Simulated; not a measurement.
Computed with an electronic-structure code, DFT PBE, scalar-relativistic, plane waves, PAW. Settings: cutoff 420 eV, Γ-centred meshes spaced at most about 0.3 Å⁻¹ (2π included), Gaussian smearing. No spin polarisation.

These are static total energies at zero pressure.

Question: Order these relaxed structures of BaHgI4 by energy, lowest first, with the energy over the lowest of them.
A. Space group P2/m (No. 10), monoclinic, a = 7.787 Å, b = 4.724 Å, c = 8.281 Å, β = 90.9°. Ba is surrounded by 6 I at 3.44–3.46 Å; Hg has 6 I at 3.09–3.15 Å; I on its first site has 1 Hg at 3.09 Å and 2 Ba at 3.44 Å; I on its second site has 2 Hg at 3.15 Å and 1 Ba at 3.46 Å.
B. Space group P-3m1 (No. 164), trigonal, a = 4.718 Å, c = 15.551 Å. Ba is surrounded by 6 I at 3.41 Å; Hg is surrounded by 6 I at 3.15 Å; I on its first site has 3 Hg at 3.15 Å; I on its second site is surrounded by 3 Ba at 3.41 Å.

Answer: A (0 meV/atom), B (12 meV/atom). Counting I atoms around Ba and Hg (those within 1.25 times the shortest such distance or 1.15 times the sum of covalent radii): A has Ba 6, Hg 6; B has Ba 6, Hg 6. Both come from invented guesses. The lowest form computed isn't among them: it has space group P1 (No. 1), 55.5 Å³/atom and lies 49 meV/atom below the best shown.

Weakly bound directions are ill-defined at this level, which has no dispersion term (P2/m, P-3m1), and this can change margins and order among such cells. Spin–orbit coupling, which can matter for Hg and I, is left out. Cells relaxed within their symmetry can be saddle points. Some structure types and database cells were kept out of the candidates from the start, so a known form may be missing.
